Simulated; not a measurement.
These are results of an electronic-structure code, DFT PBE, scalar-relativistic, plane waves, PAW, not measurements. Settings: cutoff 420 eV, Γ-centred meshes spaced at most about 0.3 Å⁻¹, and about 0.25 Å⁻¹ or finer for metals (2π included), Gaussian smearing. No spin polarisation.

Temperature and zero-point effects are left out.

Two forms of Al₄Cl were relaxed alike.

A.

```xyz
5
Lattice="-1.9680 1.9680 6.5857 1.9680 -1.9680 6.5857 1.9680 1.9680 -6.5857" Properties=species:S:1:pos:R:3 pbc="T T T"
Al    1.9680    0.0000    3.2928
Al    0.0000    1.9680    3.2928
Al    0.0000    0.0000    5.2768
Al    0.0000    0.0000    7.8946
Cl    0.0000    0.0000    0.0000
```

B.

```xyz
5
Lattice="4.9815 0.0000 0.0000 -2.4907 4.3141 0.0000 0.0000 0.0000 5.2511" Properties=species:S:1:pos:R:3 pbc="T T T"
Al    0.0000    2.8761    1.3002
Al    2.4907    1.4380    1.3002
Al    0.0000    2.8761    3.9509
Al    2.4907    1.4380    3.9509
Cl    0.0000    0.0000    2.6255
```

**Question.** Which would you expect to be lower, and how large is the difference?

**Answer.** A is lower, by 179 meV/atom. A has space group I4/mmm (No. 139), 20.4 Å³/atom and no gap on its mesh; B has space group P6/mmm (No. 191), 22.6 Å³/atom and no gap. Counting Al atoms around Cl (those within 1.25 times the shortest such distance or 1.15 times the sum of covalent radii, 1.27 where that leaves under three; a plus sign parts nearer from farther groups; the shortest distance is added where it exceeds 1.18 times the sum of covalent radii), A has Cl 8+8 from 3.1 Å and B has Cl 12 from 3.2 Å. The denser one is the lower, and pressure would at first widen the difference. Even the lower one lies +0.07 eV/atom against the reference forms of the elements (uncorrected), a margin that errors in the energy of the gaseous reference can exceed. Both come from invented guesses.

Cells relaxed within their symmetry can be saddle points.
